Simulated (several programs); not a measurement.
**SrBr2 (2H monolayer) from semi-empirical methods to plane-wave DFT**

A free-standing 2H monolayer of SrBr2, relaxed with r2SCAN in the unnamed code, was computed with several methods. In-plane lattice: a = 4.345 Å, b = 4.345 Å, γ = 120.0°; thickness between the outer nuclei 3.60 Å. Sr has 6 Br at 3.09 Å; Br has 3 Sr at 3.09 Å. Simulation only: spin-unpolarised, and no claim that this is the phase found in nature.

```
CELL_PARAMETERS angstrom
4.34502 0.00000 0.00000
-2.17251 3.76290 0.00000
0.00000 0.00000 31.67880
ATOMIC_POSITIONS crystal
Sr 0.33333 0.66667 0.28410
Br 0.66667 0.33333 0.34086
Br 0.66667 0.33333 0.22734
```
The sheet repeats along a and b alone.

Gaps and times are for a single point on this cell. Times are rough, from shared hosts (AMD EPYC 7R13 Processor; Arm Neoverse V2; NVIDIA H100 80GB HBM3), and each method has its own mesh and cell size. PM6 (MOPAC), PM7 (MOPAC), GFN1-xTB (tblite), GFN2-xTB (tblite) treat a cluster of cells at its zone centre, which samples few k points: where these miss a band edge, the gap comes out too large for that reason alone. Gaps from k meshes are read at a limited set of points (mesh, symmetry points, PBE's band edges), so each method's own least gap may be somewhat smaller. xTB and the PM methods were fitted mostly to molecules, and can miss a solid's gap by electronvolts. Minimal bases can be far off for gaps. Times of the plane-wave ladder aren't listed, since it ran on unlike processors and cards. d marks a direct gap, i an indirect one (no mark: not told apart), a dash a value that wasn't computed or didn't pass its checks.

```csv
method,kind,gap (eV),atoms computed,processor time
PM6 (MOPAC),semi-empirical,9.22,cluster,–
PM7 (MOPAC),semi-empirical,8.63,cluster,–
GFN2-xTB (tblite),tight binding,5.52,cluster,–
GFN1-xTB (tblite),tight binding,3.91,cluster,–
light PBE (260 eV and a coarse mesh),light plane-wave,4.45 i,3,4.5 s
PBE+SOC,semilocal,4.39 i,3,–
PBE/single zeta (GPAW),small basis,4.22 i,3,–
LDA,semilocal,4.15 i,3,–
PBE,semilocal,4.44 i,3,–
PBE0,hybrid,6.29 i,3,–
HSE06,hybrid,5.58 i,3,–
LC-ωPBE,hybrid,10.61 i,3,–
r2SCAN0,hybrid,6.55 i,3,–
r2SCAN,semilocal,4.86 i,3,–
HSE06+SOC,hybrid,5.51 i,3,–
```

Against HSE06 (5.58 eV) and with closed or daggered gaps left aside, the nearest gap at the points sampled is that of GFN2-xTB (tblite) (-0.06 eV) and the farthest that of LC-ωPBE (+5.03 eV). HSE06 is only a yardstick of convenience: for gaps this wide it usually falls short of measured ones, so a larger value can be the better one.

Runs without a result: GLLB-SC (GPAW) (single point).

Only the rows marked +SOC include spin-orbit coupling.
